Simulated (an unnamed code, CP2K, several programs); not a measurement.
Energy against volume for BeCdO2, ordered on the zincblende lattice (R3m) with 4 atoms a cell, at fixed shape and fractional coordinates, computed by several methods (PBE and r2SCAN, where shown, with plane waves in the unnamed code); the cell shown is that of r2SCAN. With free coordinates or axes held, a curve is too stiff, and on another method's shape its minimum isn't the method's own volume. Space group R3m (No. 160), trigonal; conventional cell a = 3.049 Å, c = 16.336 Å, 10.96 Å³ an atom. Around Be lie 4 O at 1.55–1.84 Å; around Cd lie 4 O at 2.14 Å; around O lie 3 Be at 1.84 Å and 1 Cd at 2.14 Å; around O lie 1 Be at 1.55 Å and 3 Cd at 2.14 Å. The structure was generated, not taken from experiment, and needn't be the ground state; spin polarisation is off. Energies count from each curve's lowest point; fits are third-order Birch-Murnaghan.

```cif
data_structure
_symmetry_space_group_name_H-M 'P 1'
_symmetry_Int_Tables_number 1
_cell_length_a 5.7228
_cell_length_b 5.7228
_cell_length_c 5.7228
_cell_angle_alpha 30.896
_cell_angle_beta 30.896
_cell_angle_gamma 30.896
_cell_volume 43.83
loop_
_atom_site_label
_atom_site_type_symbol
_atom_site_fract_x
_atom_site_fract_y
_atom_site_fract_z
_atom_site_occupancy
Be1 Be 0.99516 0.99516 0.99516 1
Cd1 Cd 0.49262 0.49262 0.49262 1
O1 O 0.36164 0.36164 0.36164 1
O2 O 0.90058 0.90058 0.90058 1
```

light PBE (260 eV, its own mesh), on the shape of the cell shown:

| V (Å³/atom) | E (meV/atom) |
| --- | --- |
| 10.081 | 40.22 |
| 10.519 | 19.78 |
| 10.958 | 17.14 |
| 11.396 | 0.00 |
| 11.834 | 12.86 |
| 12.273 | 33.19 |

The points scatter about a smooth fit, as a low cutoff and a light mesh can make them, so no fit is quoted.

PBE/SZV (CP2K), on the shape of the cell shown:
```csv
V (Å³/atom),E (meV/atom)
9.643,410.36
10.300,216.83
10.958,107.40
11.615,35.05
12.273,0.00
```
The lowest point is an end point, so the minimum isn't bracketed.

r2SCAN, on the shape of its own relaxed cell:
```tsv
V (Å³/atom)	E (meV/atom)
10.300	21.49
10.629	5.09
10.958	0.00
11.286	4.56
11.615	17.35
```
V₀ = 10.96 Å³ an atom and B₀ = 156 GPa.

PBE, on the shape of its own relaxed cell:
```
V (Å³/atom)  E (meV/atom)
     10.626         19.74
     10.965          4.68
     11.305          0.00
     11.644          4.19
     11.983         15.92
```
V₀ = 11.30 Å³ an atom and B₀ = 139 GPa.

PBE/DZVP (CP2K), on the shape of the cell shown:
```
V (Å³/atom)  E (meV/atom)
      9.643        163.40
     10.300         50.63
     10.958         11.31
     11.615          0.00
     12.273         18.88
```
The points scatter about a smooth fit, so no fit is quoted.

Wall-clock times with 4 atoms in the input, where recorded: PBE single point in the unnamed code (11 runs), 1 to 5.7 s each; r2SCAN single point in the unnamed code (5 runs), 12 to 14 s each. They ran on 2 threads of Arm Neoverse N1. The hosts were shared with other jobs. The unnamed code was a development build.
